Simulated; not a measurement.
The cell of CdAgC₆N₆ is invented: cyanide-bridged rock-salt net of two metals, 0 guest cations a cell (Fm-3m, No. 225). Lengths were set from tabulated atomic sizes, so they are only a guess.

```xyz
14
Lattice="0.0000 5.2910 5.2910 5.2910 0.0000 5.2910 5.2910 5.2910 0.0000" Properties=species:S:1:pos:R:3 pbc="T T T"
Cd    0.0000    0.0000    0.0000
Ag    5.2910    5.2910    5.2910
C     2.0010    5.2910    5.2910
C     5.2910    2.0010    5.2910
C     5.2910    5.2910    2.0010
C     8.5810    5.2910    5.2910
C     5.2910    8.5810    5.2910
C     5.2910    5.2910    8.5810
N     3.1710    5.2910    5.2910
N     5.2910    3.1710    5.2910
N     5.2910    5.2910    3.1710
N     7.4110    5.2910    5.2910
N     5.2910    7.4110    5.2910
N     5.2910    5.2910    7.4110
```

These are results of an electronic-structure code, DFT PBE, scalar-relativistic, plane waves, PAW, not measurements. Cutoff 420 eV, Gaussian smearing, Γ-centred meshes. Cell and atoms relax first on a coarse mesh and then on a finer one. In between, the cell is made exact in the group found at 0.06 Å. In metals the finer mesh still leaves noise of several meV/atom or more. The steps can't lower the symmetry of their start. Collinear spin is switched on along the way, since trial moments persisted in a coarse test.

A guess keeps its type if space group and coordination stay and the shape of the cell changes little (axis ratios within about 15 %, angles within 6°); the volume may change.

**Question.** Does it keep its structure type, or change into something else?

**Answer.** It keeps its type. The symmetry stays Fm-3m (No. 225). The volume per atom grows by 22.3 %, from 21.2 to 25.9 Å³. The shortest distance stays 1.17 Å (C–N). Counting neighbours within 15 % of an atom's shortest distance, the start has Ag 6, C 1, Cd 6, N 1 and the end Ag 6, C 1, Cd 6, N 1.

Energies over the elements count from the elements' standard structures at the same level (N₂ as a molecule), with no fitted energy shifts.

**Question.** At what energy does it end?

**Answer.** +0.96 eV/atom. A positive value: parting into the elements would lower its energy.

The last run used collinear spin, a 6×6×6 mesh for its 14-atom cell and Gaussian smearing of 0.10 eV. The reference form of C is held partly by dispersion forces, which this level lacks. The magnetic state reached may not be the lowest. A structure relaxed within its symmetry needn't be a true minimum.

Wall time of the runs with 14 atoms in the input, where recorded: PBE single point (3 runs), 8.3 to 36 s each; PBE cell relaxation (2 runs), 69 s to 2.8 min each. They ran on one thread of AMD EPYC 7B13 (Zen 3). Launch command: `dft run input.yaml --threads 1 --pin off --max-ram 2560MiB --backend cpu --events-out ev --progress --plain --runs-dir out`. Each time covers all that its run computed. The hosts were shared, and the program was a development build.
